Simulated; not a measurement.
# LiBeBO3: a short molecular-dynamics run, part 2 of 2

What does LiBeBO3 do over 60 steps of 1 fs at constant energy, with velocities drawn for 600 K? The cell is a slab of 12 atoms, taken as it stands, without a relaxation.

DFT PBE, plane waves, PAW, scalar-relativistic, no spin polarisation. The steps go on from the part before.

## Step 3: More of the same log

Output, continued:

```text
md step     2: t =     2.00 fs  T =  1160.4 K  F+E_penalty+E_count = -4320.51217543 eV  E_kin = 1.649974 eV  conserved = -4318.86220177 eV  (9 SCF iters)
[... from here on, the SCF cycles and remarks between the steps are left out ...]
md step     3: t =     3.00 fs  T =  1636.9 K  F+E_penalty+E_count = -4321.20305739 eV  E_kin = 2.327502 eV  conserved = -4318.87555553 eV  (9 SCF iters)
md step     4: t =     4.00 fs  T =  2040.8 K  F+E_penalty+E_count = -4321.78279025 eV  E_kin = 2.901666 eV  conserved = -4318.88112451 eV  (9 SCF iters)
md step     5: t =     5.00 fs  T =  2291.7 K  F+E_penalty+E_count = -4322.13852056 eV  E_kin = 3.258515 eV  conserved = -4318.88000537 eV  (6 SCF iters)
md step     6: t =     6.00 fs  T =  2380.8 K  F+E_penalty+E_count = -4322.26081828 eV  E_kin = 3.385146 eV  conserved = -4318.87567233 eV  (5 SCF iters)
md step     7: t =     7.00 fs  T =  2339.3 K  F+E_penalty+E_count = -4322.19682694 eV  E_kin = 3.326131 eV  conserved = -4318.87069552 eV  (5 SCF iters)
md step     8: t =     8.00 fs  T =  2211.7 K  F+E_penalty+E_count = -4322.01109805 eV  E_kin = 3.144786 eV  conserved = -4318.86631163 eV  (5 SCF iters)
md step     9: t =     9.00 fs  T =  2040.7 K  F+E_penalty+E_count = -4321.76450758 eV  E_kin = 2.901543 eV  conserved = -4318.86296484 eV  (5 SCF iters)
md step    10: t =    10.00 fs  T =  1860.0 K  F+E_penalty+E_count = -4321.50533653 eV  E_kin = 2.644602 eV  conserved = -4318.86073428 eV  (9 SCF iters)
md step    11: t =    11.00 fs  T =  1692.9 K  F+E_penalty+E_count = -4321.26653710 eV  E_kin = 2.407020 eV  conserved = -4318.85951679 eV  (5 SCF iters)
md step    12: t =    12.00 fs  T =  1552.3 K  F+E_penalty+E_count = -4321.06628954 eV  E_kin = 2.207179 eV  conserved = -4318.85911027 eV  (4 SCF iters)
md step    13: t =    13.00 fs  T =  1442.7 K  F+E_penalty+E_count = -4320.91052140 eV  E_kin = 2.051261 eV  conserved = -4318.85926032 eV  (4 SCF iters)
md step    14: t =    14.00 fs  T =  1362.2 K  F+E_penalty+E_count = -4320.79657577 eV  E_kin = 1.936889 eV  conserved = -4318.85968675 eV  (4 SCF iters)
md step    15: t =    15.00 fs  T =  1306.2 K  F+E_penalty+E_count = -4320.71743082 eV  E_kin = 1.857300 eV  conserved = -4318.86013051 eV  (4 SCF iters)
md step    16: t =    16.00 fs  T =  1269.7 K  F+E_penalty+E_count = -4320.66570611 eV  E_kin = 1.805282 eV  conserved = -4318.86042422 eV  (4 SCF iters)
md step    17: t =    17.00 fs  T =  1248.9 K  F+E_penalty+E_count = -4320.63637238 eV  E_kin = 1.775830 eV  conserved = -4318.86054268 eV  (5 SCF iters)
md step    18: t =    18.00 fs  T =  1242.6 K  F+E_penalty+E_count = -4320.62737255 eV  E_kin = 1.766802 eV  conserved = -4318.86057103 eV  (4 SCF iters)
md step    19: t =    19.00 fs  T =  1250.5 K  F+E_penalty+E_count = -4320.63859812 eV  E_kin = 1.778012 eV  conserved = -4318.86058621 eV  (4 SCF iters)
md step    20: t =    20.00 fs  T =  1273.2 K  F+E_penalty+E_count = -4320.67088900 eV  E_kin = 1.810345 eV  conserved = -4318.86054396 eV  (9 SCF iters)
md step    21: t =    21.00 fs  T =  1312.5 K  F+E_penalty+E_count = -4320.72655276 eV  E_kin = 1.866247 eV  conserved = -4318.86030555 eV  (5 SCF iters)
md step    22: t =    22.00 fs  T =  1372.2 K  F+E_penalty+E_count = -4320.81095958 eV  E_kin = 1.951135 eV  conserved = -4318.85982433 eV  (4 SCF iters)
md step    23: t =    23.00 fs  T =  1458.2 K  F+E_penalty+E_count = -4320.93269770 eV  E_kin = 2.073376 eV  conserved = -4318.85932175 eV  (4 SCF iters)
md step    24: t =    24.00 fs  T =  1576.0 K  F+E_penalty+E_count = -4321.10005741 eV  E_kin = 2.240840 eV  conserved = -4318.85921733 eV  (4 SCF iters)
md step    25: t =    25.00 fs  T =  1726.7 K  F+E_penalty+E_count = -4321.31494835 eV  E_kin = 2.455129 eV  conserved = -4318.85981959 eV  (4 SCF iters)
md step    26: t =    26.00 fs  T =  1904.1 K  F+E_penalty+E_count = -4321.56853255 eV  E_kin = 2.707431 eV  conserved = -4318.86110141 eV  (5 SCF iters)
md step    27: t =    27.00 fs  T =  2095.0 K  F+E_penalty+E_count = -4321.84163673 eV  E_kin = 2.978810 eV  conserved = -4318.86282678 eV  (4 SCF iters)
md step    28: t =    28.00 fs  T =  2281.1 K  F+E_penalty+E_count = -4322.10825070 eV  E_kin = 3.243394 eV  conserved = -4318.86485650 eV  (4 SCF iters)
md step    29: t =    29.00 fs  T =  2441.0 K  F+E_penalty+E_count = -4322.33804084 eV  E_kin = 3.470800 eV  conserved = -4318.86724056 eV  (4 SCF iters)
md step    30: t =    30.00 fs  T =  2550.6 K  F+E_penalty+E_count = -4322.49663447 eV  E_kin = 3.626643 eV  conserved = -4318.86999149 eV  (9 SCF iters)
md step    31: t =    31.00 fs  T =  2583.9 K  F+E_penalty+E_count = -4322.54668803 eV  E_kin = 3.673924 eV  conserved = -4318.87276395 eV  (5 SCF iters)
md step    32: t =    32.00 fs  T =  2517.4 K  F+E_penalty+E_count = -4322.45411112 eV  E_kin = 3.579451 eV  conserved = -4318.87465968 eV  (5 SCF iters)
md step    33: t =    33.00 fs  T =  2340.4 K  F+E_penalty+E_count = -4322.20197539 eV  E_kin = 3.327696 eV  conserved = -4318.87427947 eV  (5 SCF iters)
md step    34: t =    34.00 fs  T =  2067.9 K  F+E_penalty+E_count = -4321.81058343 eV  E_kin = 2.940276 eV  conserved = -4318.87030746 eV  (5 SCF iters)
md step    35: t =    35.00 fs  T =  1751.9 K  F+E_penalty+E_count = -4321.35397758 eV  E_kin = 2.490953 eV  conserved = -4318.86302422 eV  (5 SCF iters)
md step    36: t =    36.00 fs  T =  1473.6 K  F+E_penalty+E_count = -4320.95110084 eV  E_kin = 2.095287 eV  conserved = -4318.85581420 eV  (5 SCF iters)
md step    37: t =    37.00 fs  T =  1308.7 K  F+E_penalty+E_count = -4320.71412483 eV  E_kin = 1.860792 eV  conserved = -4318.85333238 eV  (4 SCF iters)
md step    38: t =    38.00 fs  T =  1284.9 K  F+E_penalty+E_count = -4320.68334185 eV  E_kin = 1.827006 eV  conserved = -4318.85633598 eV  (5 SCF iters)
md step    39: t =    39.00 fs  T =  1375.9 K  F+E_penalty+E_count = -4320.81714648 eV  E_kin = 1.956390 eV  conserved = -4318.86075686 eV  (6 SCF iters)
md step    40: t =    40.00 fs  T =  1536.7 K  F+E_penalty+E_count = -4321.04812281 eV  E_kin = 2.185020 eV  conserved = -4318.86310283 eV  (9 SCF iters)
md step    41: t =    41.00 fs  T =  1736.8 K  F+E_penalty+E_count = -4321.33352104 eV  E_kin = 2.469420 eV  conserved = -4318.86410055 eV  (5 SCF iters)
md step    42: t =    42.00 fs  T =  1956.4 K  F+E_penalty+E_count = -4321.64836312 eV  E_kin = 2.781707 eV  conserved = -4318.86665643 eV  (5 SCF iters)
md step    43: t =    43.00 fs  T =  2162.9 K  F+E_penalty+E_count = -4321.94713745 eV  E_kin = 3.075403 eV  conserved = -4318.87173405 eV  (5 SCF iters)
md step    44: t =    44.00 fs  T =  2302.8 K  F+E_penalty+E_count = -4322.15119197 eV  E_kin = 3.274237 eV  conserved = -4318.87695500 eV  (4 SCF iters)
md step    45: t =    45.00 fs  T =  2323.6 K  F+E_penalty+E_count = -4322.18255068 eV  E_kin = 3.303785 eV  conserved = -4318.87876601 eV  (5 SCF iters)
md step    46: t =    46.00 fs  T =  2208.7 K  F+E_penalty+E_count = -4322.01550782 eV  E_kin = 3.140421 eV  conserved = -4318.87508652 eV  (5 SCF iters)
md step    47: t =    47.00 fs  T =  1997.4 K  F+E_penalty+E_count = -4321.70683796 eV  E_kin = 2.840014 eV  conserved = -4318.86682351 eV  (5 SCF iters)
md step    48: t =    48.00 fs  T =  1773.7 K  F+E_penalty+E_count = -4321.38022214 eV  E_kin = 2.521988 eV  conserved = -4318.85823402 eV  (5 SCF iters)
md step    49: t =    49.00 fs  T =  1623.1 K  F+E_penalty+E_count = -4321.16215122 eV  E_kin = 2.307750 eV  conserved = -4318.85440125 eV  (5 SCF iters)
md step    50: t =    50.00 fs  T =  1583.9 K  F+E_penalty+E_count = -4321.10859596 eV  E_kin = 2.252074 eV  conserved = -4318.85652182 eV  (9 SCF iters)
md step    51: t =    51.00 fs  T =  1635.8 K  F+E_penalty+E_count = -4321.18696731 eV  E_kin = 2.325845 eV  conserved = -4318.86112228 eV  (5 SCF iters)
md step    52: t =    52.00 fs  T =  1729.8 K  F+E_penalty+E_count = -4321.32390873 eV  E_kin = 2.459527 eV  conserved = -4318.86438144 eV  (6 SCF iters)
md step    53: t =    53.00 fs  T =  1826.0 K  F+E_penalty+E_count = -4321.46150607 eV  E_kin = 2.596333 eV  conserved = -4318.86517327 eV  (5 SCF iters)
md step    54: t =    54.00 fs  T =  1908.0 K  F+E_penalty+E_count = -4321.57738356 eV  E_kin = 2.712951 eV  conserved = -4318.86443284 eV  (5 SCF iters)
md step    55: t =    55.00 fs  T =  1976.4 K  F+E_penalty+E_count = -4321.67370131 eV  E_kin = 2.810192 eV  conserved = -4318.86350913 eV  (4 SCF iters)
md step    56: t =    56.00 fs  T =  2035.9 K  F+E_penalty+E_count = -4321.75800713 eV  E_kin = 2.894773 eV  conserved = -4318.86323439 eV  (4 SCF iters)
md step    57: t =    57.00 fs  T =  2086.5 K  F+E_penalty+E_count = -4321.83050376 eV  E_kin = 2.966773 eV  conserved = -4318.86373083 eV  (4 SCF iters)
md step    58: t =    58.00 fs  T =  2121.8 K  F+E_penalty+E_count = -4321.88147785 eV  E_kin = 3.016868 eV  conserved = -4318.86461015 eV  (4 SCF iters)
md step    59: t =    59.00 fs  T =  2131.8 K  F+E_penalty+E_count = -4321.89639492 eV  E_kin = 3.031082 eV  conserved = -4318.86531243 eV  (4 SCF iters)
iter 1 solved again at ethr=6.19e-5 eV; its pass at ethr=3.10e-3 eV (dr2=3.22e-2 eV) is discarded
SCF iter   1: F=—  HF=-4321.875487 eV  |F-HF|=—  |Δ(HF+E_count)|=         —  Δρ=2.78e-3  dr2=3.28e-2  ethr=6.19e-5  ⟨swp⟩=3.7  Hψ=1525  notcnv=0
preconditioner: auto → Resta (q_TF=auto, 1.873 Å⁻¹)  ε∞=1.7  [insulator: Δε(μ)=4.206 eV  Ē_g=13.599 eV  σ=0.050 eV  W_gap=1.00  n_scr=56 (ndim 8)  ℏωp=11.5 eV  f_vac=0.723  D(μ)=0.00/eV (n_scr^D=0)  ε∞_Penn≈1.7  vacuum switching on, ρ_ref=1.3e-2 e/Å³]
SCF iter   2: F=—  HF=-4321.864760 eV  |F-HF|=—  |Δ(HF+E_count)|=   1.07e-2  Δρ=1.08e-3  dr2=4.46e-3  ethr=6.19e-5  ⟨swp⟩=2.0  Hψ=459  notcnv=0
SCF iter   3: F=—  HF=-4321.864162 eV  |F-HF|=—  |Δ(HF+E_count)|=   5.99e-4  Δρ=7.11e-4  dr2=1.99e-3  ethr=8.57e-6  ⟨swp⟩=2.0  Hψ=390  notcnv=0
SCF iter   4: F=—  HF=-4321.863766 eV  |F-HF|=—  |Δ(HF+E_count)|=   3.95e-4  Δρ=1.66e-4  dr2=7.49e-5  ethr=3.82e-6  ⟨swp⟩=2.0  Hψ=382  notcnv=0
SCF iter   5: F=—  HF=-4321.863767 eV  |F-HF|=—  |Δ(HF+E_count)|=   1.19e-6  Δρ=5.90e-5  dr2=1.40e-5  ethr=1.44e-7  ⟨swp⟩=2.0  Hψ=402  notcnv=0
SCF iter   6: F=—  HF=-4321.863768 eV  |F-HF|=—  |Δ(HF+E_count)|=   1.80e-7  Δρ=2.27e-5  dr2=2.25e-6  ethr=2.69e-8  ⟨swp⟩=2.0  Hψ=399  notcnv=0
SCF iter   7: F=—  HF=-4321.863799 eV  |F-HF|=—  |Δ(HF+E_count)|=   3.19e-5  Δρ=8.44e-6  dr2=2.21e-7  ethr=4.34e-9  ⟨swp⟩=2.0  Hψ=399  notcnv=0
SCF iter   8: F=—  HF=-4321.863800 eV  |F-HF|=—  |Δ(HF+E_count)|=   4.48e-8  Δρ=2.92e-6  dr2=2.57e-8  ethr=4.24e-10  ⟨swp⟩=2.0  Hψ=434  notcnv=0
SCF iter   9: F=-4321.863800 eV  HF=-4321.863800 eV  |F-HF|=1.24e-9  |Δ(HF+E_count)|=   1.78e-8  Δρ=8.16e-7  dr2=1.96e-9  ethr=2.31e-11  ⟨swp⟩=4.6  Hψ=813  notcnv=0
SCF 61 converged in 9 iterations: F = -4321.863800 eV  dr2 = 1.96e-9
md step    60: t =    60.00 fs  T =  2108.8 K  F+E_penalty+E_count = -4321.86379956 eV  E_kin = 2.998398 eV  conserved = -4318.86540128 eV  (9 SCF iters)
SCF converged after 9 iterations
Free energy (F): -4321.863800 eV
Harris-Foulkes:  -4321.863800 eV  (|F-HF|=1.24e-9)
Internal energy: -4321.863800 eV  (E = F + TS)
E sigma→0 (E₀):  -4321.863800 eV
Fermi energy:    -2.001066 eV
--- Per-component energies (eV) ---
  E_band       = -698.159160
  E_kinetic    = 1226.737680
  E_local      = -23646.139626  (includes V_loc(G=0)·N_el)
  E_nonlocal   = 253.862568
  E_hartree    = 11210.946415
  E_xc         = -564.266222
  E_vxc        = -705.117607  (∫ρ·V_xc dr)
  E_paw        = -1268.018299  (= ΣΔE_a)
  E_vpaw       = -249.409277  (= ΣTr[D̂ρ^β])
  E_aug_tail   = 0.014839  (compensation charges beyond the density's cutoff)
  E_ewald      = 8464.998845
  E_smearing   = -0.000000  (= −TS)
  E_closure    = 0.000000  (closes the sum)
  Σ components = -4321.863800   (vs F -4321.863800, Δ=0.00e0)
--- Forces (eV/Å), atoms counted from 1 ---
  atom   1  Li    -0.88337387    -0.15693251     0.54348061
  atom   2  Li     0.11773285    -0.71127038    -0.12077897
  atom   3  Be     0.01263822    -1.41897956     1.64696723
  atom   4  Be     2.57320904     0.79802102     0.54914495
  atom   5  B     -0.68803358     4.23885007     1.78985271
  atom   6  B     -0.65387776     0.96224108    -1.14259263
  atom   7  O      1.04632245     1.42473711    -0.82581130
  atom   8  O     -0.62481590    -2.07309384     0.08812340
  atom   9  O      0.04176696    -2.71324682    -4.77432443
  atom  10  O     -0.59782283     0.34638252     1.09198557
  atom  11  O     -0.53784456     1.46821957    -1.94468407
  atom  12  O      0.19408006    -2.16490573     3.09865006
  max |Σ_I F_I| component: 2.25e-5 eV/Å
--- MD trajectory: 60 steps, t = 0.0 → 60.0 fs ---
  final state: T = 2108.8 K   F+E_penalty+E_count = -4321.86379956 eV   E_kin = 2.998398 eV
  conserved energy: peak-to-peak 3.995e-2 eV (3.329e-3 eV/atom) over 60.0 fs
```

Run time: 3.9 min. Hardware: 2 threads of Arm Neoverse V1, shared host; peak memory 0.7 GiB.

## Step 4: Frames and traces

One step in 3; energies are changes from step 0; msd is the mean square displacement from the start, the centre of mass held:

```csv
time (fs),T (K),potential energy change (meV/atom),total energy change (meV/atom),msd Be (Å²),msd Li (Å²),msd B (Å²),msd O (Å²)
0.0,600,0.0,0.00,0.000,0.000,0.000,0.000
3.0,1637,-125.7,-2.87,0.002,0.001,0.002,0.001
6.0,2381,-213.9,-2.87,0.005,0.003,0.018,0.009
9.0,2041,-172.5,-1.82,0.013,0.005,0.046,0.023
12.0,1552,-114.3,-1.49,0.031,0.007,0.069,0.041
15.0,1306,-85.3,-1.58,0.065,0.007,0.076,0.056
18.0,1243,-77.8,-1.62,0.113,0.008,0.073,0.063
21.0,1313,-86.0,-1.59,0.166,0.010,0.066,0.062
24.0,1576,-117.1,-1.50,0.215,0.016,0.056,0.055
27.0,2095,-178.9,-1.80,0.252,0.026,0.041,0.045
30.0,2551,-233.5,-2.40,0.274,0.041,0.030,0.037
33.0,2340,-209.0,-2.76,0.283,0.059,0.035,0.033
36.0,1474,-104.7,-1.22,0.284,0.080,0.053,0.033
39.0,1376,-93.6,-1.63,0.279,0.102,0.066,0.036
42.0,1956,-162.8,-2.12,0.270,0.124,0.073,0.041
45.0,2324,-207.4,-3.13,0.265,0.146,0.084,0.045
48.0,1774,-140.5,-1.42,0.264,0.166,0.101,0.052
51.0,1636,-124.4,-1.66,0.260,0.181,0.104,0.063
54.0,1908,-156.9,-1.94,0.245,0.190,0.088,0.078
57.0,2087,-178.0,-1.88,0.217,0.193,0.068,0.095
60.0,2109,-180.8,-2.02,0.182,0.192,0.056,0.112
```

time (fs), T (K) and a bar:
```
      0.0        600 
      3.0       1637 ################
      5.0       2292 ##########################
      8.0       2212 ########################
     10.0       1860 ###################
     13.0       1443 #############
     16.0       1270 ##########
     18.0       1243 ##########
     21.0       1313 ###########
     23.0       1458 #############
     26.0       1904 ####################
     29.0       2441 ############################
     31.0       2584 ##############################
     34.0       2068 ######################
     37.0       1309 ###########
     39.0       1376 ############
     42.0       1956 #####################
     44.0       2303 ##########################
     47.0       1997 #####################
     50.0       1584 ###############
     52.0       1730 #################
     55.0       1976 #####################
     57.0       2087 ######################
     60.0       2109 #######################
```

## Step 5: Snapshots as a file

Extended XYZ, with forces in eV/Å:

```xyz
12
Lattice="5.807 0.000 0.000 1.822 -4.287 0.000 0.000 0.000 19.969" Properties=species:S:1:pos:R:3:forces:R:3 pbc="T T T" time_fs=8.0 T=2212 dE=-2.3168
Li    1.511   -1.060    9.114    0.570    0.203   -0.374
Li    5.925   -0.916   11.023   -0.772    0.230    0.379
Be    2.723   -0.381   11.451    2.598    0.281   -0.997
Be    4.488   -1.561    8.594    0.110    1.817    2.905
B     3.191   -2.650   10.324    0.013   -2.231    4.537
B     6.086   -3.315    9.792   -1.736   -2.440    2.129
O     3.491   -4.137   10.529   -2.330    2.154   -0.196
O     5.770   -2.015    9.432    0.426   -0.069   -0.606
O     2.909   -1.927   11.550    0.332   -0.900   -2.785
O     6.347   -4.244    8.826   -0.084   -0.517   -0.630
O     5.858   -3.696   11.248    1.027    0.234   -2.474
O     3.172   -2.293    9.042   -0.155    1.237   -1.887
12
Lattice="5.807 0.000 0.000 1.822 -4.287 0.000 0.000 0.000 19.969" Properties=species:S:1:pos:R:3:forces:R:3 pbc="T T T" time_fs=15.0 T=1306 dE=-1.0231
Li    1.506   -1.071    9.080    0.769    0.515   -0.688
Li    5.906   -0.908   10.991   -0.462    0.342    0.578
Be    2.832   -0.369   11.433    0.597    0.740   -0.682
Be    4.386   -1.458    8.793    1.718   -0.498    0.406
B     3.176   -2.544   10.365   -0.779   -2.678    2.359
B     6.021   -3.274    9.715    0.206   -4.458    1.765
O     3.507   -4.307   10.535   -2.271    4.298   -0.327
O     5.847   -1.984    9.385   -1.008   -1.012   -0.237
O     2.852   -1.881   11.597    1.648   -2.891   -3.588
O     6.404   -4.330    8.776   -1.217    4.887    1.693
O     5.848   -3.714   11.310    1.633    1.125   -3.729
O     3.149   -2.259    8.974   -0.835   -0.369    2.451
12
Lattice="5.807 0.000 0.000 1.822 -4.287 0.000 0.000 0.000 19.969" Properties=species:S:1:pos:R:3:forces:R:3 pbc="T T T" time_fs=22.0 T=1372 dE=-1.1167
Li    1.550   -1.049    9.003    0.398    0.242   -0.592
Li    5.858   -0.879   10.994    0.036    0.126    0.155
Be    2.963   -0.332   11.378   -2.939   -1.010   -0.761
Be    4.364   -1.383    9.021    1.657   -2.454   -0.994
B     3.134   -2.563   10.497    0.020   -4.451   -4.422
B     5.964   -3.396    9.712    1.379    1.680    0.539
O     3.460   -4.353   10.535   -0.375    4.499    1.107
O     5.894   -1.988    9.336   -2.137   -2.908    1.446
O     2.838   -1.907   11.552    1.082    0.284    1.146
O     6.427   -4.287    8.770   -1.339    3.285    1.396
O     5.888   -3.701   11.265    2.092    1.009   -3.280
O     3.108   -2.229    8.967    0.127   -0.301    4.260
12
Lattice="5.807 0.000 0.000 1.822 -4.287 0.000 0.000 0.000 19.969" Properties=species:S:1:pos:R:3:forces:R:3 pbc="T T T" time_fs=30.0 T=2551 dE=-2.8023
Li    1.628   -1.006    8.870   -0.354   -0.178    0.047
Li    5.804   -0.835   11.014    0.232   -0.101    0.206
Be    2.957   -0.342   11.272   -1.201   -1.124   -0.065
Be    4.443   -1.426    9.209    0.685    0.043   -2.548
B     3.082   -2.796   10.461   -0.044    0.088   -0.907
B     5.961   -3.443    9.752    1.145    4.814    0.085
O     3.387   -4.245   10.569   -0.035    2.994    0.431
O     5.873   -2.076    9.327   -2.142    1.042    1.533
O     2.866   -1.939   11.519    1.183   -0.238   -0.511
O     6.415   -4.154    8.798    0.203   -4.903   -1.661
O     5.993   -3.663   11.107   -0.835   -1.825    1.185
O     3.066   -2.208    9.104    1.162   -0.613    2.205
12
Lattice="5.807 0.000 0.000 1.822 -4.287 0.000 0.000 0.000 19.969" Properties=species:S:1:pos:R:3:forces:R:3 pbc="T T T" time_fs=38.0 T=1285 dE=-0.9891
Li    1.684   -0.978    8.737   -0.189   -0.312    0.321
Li    5.767   -0.799   11.055   -0.026   -0.008    0.610
Be    2.867   -0.432   11.161    0.772   -0.826    0.596
Be    4.545   -1.465    9.235   -3.573    2.473   -2.160
B     3.015   -2.956   10.354   -1.316   10.126    4.343
B     6.036   -3.289    9.762    2.062   -4.930   -1.891
O     3.329   -4.091   10.629    2.389   -9.516    1.012
O     5.780   -2.118    9.369    0.669    5.830   -0.728
O     2.930   -1.965   11.487   -0.109    0.371    0.150
O     6.400   -4.170    8.785   -0.055   -2.729   -0.473
O     6.076   -3.688   11.003   -1.616   -2.300    4.262
O     3.065   -2.203    9.306    0.991    1.820   -6.042
12
Lattice="5.807 0.000 0.000 1.822 -4.287 0.000 0.000 0.000 19.969" Properties=species:S:1:pos:R:3:forces:R:3 pbc="T T T" time_fs=45.0 T=2324 dE=-2.4883
Li    1.714   -0.974    8.645   -0.443   -0.051    0.697
Li    5.736   -0.769   11.130    0.033   -0.147    0.242
Be    2.820   -0.545   11.092    0.865    2.050    0.424
Be    4.471   -1.388    9.139   -1.819   -0.460   -0.727
B     2.929   -2.766   10.464    3.028   -3.995    1.177
B     6.173   -3.297    9.688   -1.996   -1.350    1.069
O     3.327   -4.160   10.694   -0.846    0.510   -1.176
O     5.718   -2.018    9.399    3.354   -1.392    0.443
O     2.987   -1.981   11.467   -0.866    2.070    4.808
O     6.386   -4.269    8.751   -0.126    2.292   -1.313
O     6.101   -3.777   11.028   -0.736   -0.506   -0.562
O     3.095   -2.148    9.315   -0.448    0.978   -5.081
12
Lattice="5.807 0.000 0.000 1.822 -4.287 0.000 0.000 0.000 19.969" Properties=species:S:1:pos:R:3:forces:R:3 pbc="T T T" time_fs=52.0 T=1730 dE=-1.6296
Li    1.713   -0.974    8.599   -0.926   -0.078    0.693
Li    5.707   -0.752   11.221    0.071   -0.639   -0.172
Be    2.821   -0.561   11.046    1.382    2.548    0.476
Be    4.315   -1.340    9.006    3.598   -3.021    0.609
B     2.954   -2.728   10.607    3.234   -3.909   -3.736
B     6.238   -3.378    9.655   -3.555    1.846    1.550
O     3.308   -4.232   10.731   -1.234    3.450   -0.946
O     5.742   -1.937    9.436    2.056   -3.415    0.207
O     3.022   -1.930   11.586   -0.684    0.542    2.699
O     6.370   -4.302    8.680    0.234    5.158   -1.600
O     6.103   -3.884   11.046   -0.639    0.241   -2.170
O     3.107   -2.063    9.182   -3.537   -2.723    2.391
12
Lattice="5.807 0.000 0.000 1.822 -4.287 0.000 0.000 0.000 19.969" Properties=species:S:1:pos:R:3:forces:R:3 pbc="T T T" time_fs=60.0 T=2109 dE=-2.1695
Li    1.637   -0.982    8.602   -0.883   -0.157    0.543
Li    5.680   -0.783   11.313    0.118   -0.711   -0.121
Be    2.902   -0.448   11.034    0.013   -1.419    1.647
Be    4.345   -1.429    8.884    2.573    0.798    0.549
B     3.132   -2.857   10.608   -0.688    4.239    1.790
B     6.142   -3.387    9.684   -0.654    0.962   -1.143
O     3.251   -4.201   10.737    1.046    1.425   -0.826
O     5.839   -1.961    9.487   -0.625   -2.073    0.088
O     3.042   -1.854   11.805    0.042   -2.713   -4.774
O     6.355   -4.184    8.553   -0.598    0.346    1.092
O     6.080   -3.995   10.992   -0.538    1.468   -1.945
O     3.013   -2.056    9.102    0.194   -2.165    3.099
```

## Step 6: Summary of results

The summary covers parts 1 to 2.

| quantity | value |
| --- | --- |
| length | 60 steps of 1 fs |
| temperature, first and last step | 600 and 2109 K |
| temperature, second half | mean 1936 K, from 1285 to 2584 K |
| potential energy, second half | -160 meV/atom from the start |
| largest change of the total energy | 3.33 meV/atom |
| mean square displacement, second half | Be 0.259, Li 0.135, B 0.071, O 0.056 Å² |

The temperature starts at 600 K and averages 1936 K in the second half, where it ranges from 1285 to 2584 K; the start was no minimum (force components up to 15.5 eV/Å), and the potential energy that it sheds (160 meV/atom) turns into motion. The total energy strays from its start by at most 3.33 meV/atom, 1.6 % of the mean kinetic energy, so a step of 1 fs is short enough over this time. The atom that moves most swings out by 0.71 Å (the median distance to the nearest neighbour, bonds to H left out, is 1.37 Å), and none ends a neighbour distance from its start. 60 fs on 12 atoms is far too short and small for converged averages.
